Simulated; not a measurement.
## Os, beta-Sn type: geometry optimisation

Computed with DFT, PBEsol, plane waves (420 eV) with PAW, scalar-relativistic. The PAW files were generated under PBE, with cores re-solved for the functional.

k-point mesh 14×14×9, Fermi-Dirac smearing 0.1 eV, no spin polarisation. Cell and atoms relax.

Starting structure:

```yaml
crystal:
  lattice:
    - [-2.3783518416, 2.3783518416, 1.2985801055]
    - [2.3783518416, -2.3783518416, 1.2985801055]
    - [2.3783518416, 2.3783518416, -1.2985801055]
  atoms:
    - { symbol: Os, position: [0.0, 0.0, 0.0] }
    - { symbol: Os, position: [0.75, 0.25, 0.5] }
hamiltonian:
  xc: pbesol
  pseudopotentials:
    kind: paw
    paw:
      Os: "pseudopotentials/Os.paw"
basis:
  ecutwfc: 420
  fft_grid_basis: typed
kpoints:
  mp_grid: { grid: [14, 14, 9], shift: [0, 0, 0] }
magnetization:
  spin_polarized: false
scf:
  occupations: { method: fermi_dirac, width: 0.1 }
relax:
  max_steps: 60
  f_tol: 0.01
  cell: {}
```

**Question.** What cell does the relaxation end in?

**Answer.** Cmcm with a = 2.754 Å, b = 7.991 Å, c = 2.721 Å; 14.97 Å³ per atom against 14.69 at the start (1.9 %).

The cell has left the beta-Sn structure type; it ends in Cmcm.

**Question.** How much energy does the relaxation gain?

**Answer.** 930.0 meV per atom.

Path of the relaxation (the plane waves are chosen anew near the end, which can shift the energy a little):

| step | E − E(final) (meV/atom) | V (Å³/atom) | P (GPa) | max force (eV/Å) |
| --- | --- | --- | --- | --- |
| 0 | 929.98 | 14.691 | 23.41 | 0.010 |
| 1 | 864.91 | 15.621 | 0.39 | 0.005 |
| 2 | 864.71 | 15.642 | 0.00 | 0.004 |
| 3 | 863.84 | 15.674 | -0.21 | 0.009 |
| 4 | 861.06 | 15.707 | 0.21 | 0.111 |
| 5 | 858.70 | 15.674 | 0.86 | 0.279 |
| 6 | 821.55 | 15.548 | 0.89 | 0.629 |
| 7 | 677.51 | 15.367 | 0.77 | 0.937 |
| 8 | 427.11 | 15.120 | 1.82 | 0.582 |
| 9 | 200.49 | 14.824 | 6.33 | 0.072 |
| 10 | 65.49 | 14.783 | 2.40 | 0.220 |
| 11 | 45.39 | 14.697 | 3.02 | 0.144 |
| 12 | 40.65 | 14.777 | 0.47 | 0.023 |
| 13 | 39.32 | 14.804 | -0.13 | 0.006 |
| 14 | 39.31 | 14.800 | 0.02 | 0.002 |
| 15 | 4.62 | 14.800 | 4.07 | 0.002 |
| 16 | 0.11 | 14.963 | 0.23 | 0.015 |
| 17 | 0.07 | 14.972 | -0.01 | 0.000 |
| 18 | 0.00 | 14.972 | -0.02 | 0.000 |

The k-point mesh keeps fewer symmetry operations than the starting structure has, so the cell can leave it.

The PBEsol relaxation behind this (2 atoms in its input) took 3 min on 2 threads (processor not recorded). The program was a development build.
